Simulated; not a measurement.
Single point with PBE, no spin polarisation. Cutoff 420 eV, PAW datasets, 5×5×5 Γ-centred k mesh, fermi-dirac filling (width 0.1 eV).

Computed maps in the lattice plane spanned by a (left to right, 5.48 Å, 17 points from zero) and b (bottom to top, 5.55 Å, 17 points from zero), 90° apart, at height 0.223 along c. The fields are smooth PAW ones with compensation charges, not the true ones near nuclei.

Valence density. Digits on a logarithmic scale: 0 up to 0.03 e/Å³, each further digit a factor of 1.6, 9 from 1.3 e/Å³ up:
```
78877543344443346
56655444566665444
33333345788876543
21112246888887642
00000246885688642
00000146886688631
00000135788887520
00000024678875310
00000002456553200
01110000123321000
23432100000000001
56665310000000013
78887530000000135
88888641000000246
87478742000001357
87588753100001357
88888653222222357
```

Q: The cell is BeBr2. Which atoms lie within 0.2 Å of this plane, and where (fractions of a and b)?

A: Br at (0.11, 0.10), Br at (0.61, 0.68). The whole cell:
```yaml
crystal:
  lattice:
    - [0.00000, 0.00000, 5.48424]
    - [5.54510, 0.00000, 0.00000]
    - [2.77255, 5.14482, -2.74212]
  atoms:
    - { symbol: Br, position: [0.11171, 0.09529, 0.22342] }
    - { symbol: Br, position: [0.88829, 0.90471, 0.77658] }
    - { symbol: Br, position: [0.38829, 0.31871, 0.77658] }
    - { symbol: Br, position: [0.61171, 0.68129, 0.22342] }
    - { symbol: Be, position: [0.25000, 0.00000, 0.00000] }
    - { symbol: Be, position: [0.75000, 0.00000, 0.00000] }
```

Origin: a known structure type with other elements, at an estimated volume, so it need not be a known compound.

Run time: the run behind this (6 atoms in its input) needed 68 s of wall time on one thread (processor not recorded). The program was a development build.
